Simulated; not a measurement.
## What DFT gives for HgO₂

```
Hg O
1.0
     3.53469    0.00000    0.00000
    -0.65329   -3.42997    0.00000
     0.00000    0.00000   23.83718
Hg O
5 10
Direct
  0.10434 0.13595 0.07251
  0.31148 0.34377 0.20789
  0.60805 0.58527 0.34951
  0.84370 0.84589 0.48309
  0.08219 0.11705 0.62163
  0.50010 0.53390 0.02958
  0.73968 0.69922 0.16781
  0.99564 0.00502 0.30754
  0.25881 0.21895 0.44712
  0.46331 0.53400 0.58760
  0.70794 0.73156 0.10592
  0.92707 0.99790 0.24344
  0.22537 0.17648 0.38373
  0.45124 0.40939 0.52055
  0.67665 0.67297 0.66539
```

The numbers come from plane-wave PAW DFT: PBE, no spin polarisation, 420 eV, 5×5×1 Γ-centred k points, fermi-dirac occupations (width 0.1 eV). Nothing was relaxed.

**Contacts.** O–O at 1.49 Å: least valence density 1.72 e/Å³ and ELF 0.65 there. Hg–O at 1.85 Å: least valence density 1.31 e/Å³ and ELF 0.34 there. These are pseudo-fields; inside the PAW spheres they differ from the all-electron ones.
**Formation energy.** 0.48 eV an atom against the elements' usual phases (free molecules for gases, crystals otherwise, with no correction for O₂ or N₂), so at this geometry it isn't bound against them. Relaxing would lower it.
**Forces.** The largest is on O12: 4.94 eV/Å, components (-2.60, 2.64, 3.27). It makes 56° with the line to a nearest neighbour, O8 at 1.55 Å.
**At the Fermi level.** It is a metal, with about 11 states/eV a cell as the mean within 0.25 eV of the Fermi level, mostly O p (91 %).

Origin: a slab in vacuum, so it need not be a known compound. Caveats: the exchange-correlation potential is rough where the density is thin; many states at the Fermi level without spin polarisation, so a magnetic state may lie lower; the k mesh is coarse if the cell is a metal; atoms or cell far from equilibrium; stress is the mean over slab and vacuum.

Timing: the run behind this (15 atoms in its input) took 60 s of wall time on 2 threads (processor not recorded). The program was a development build.
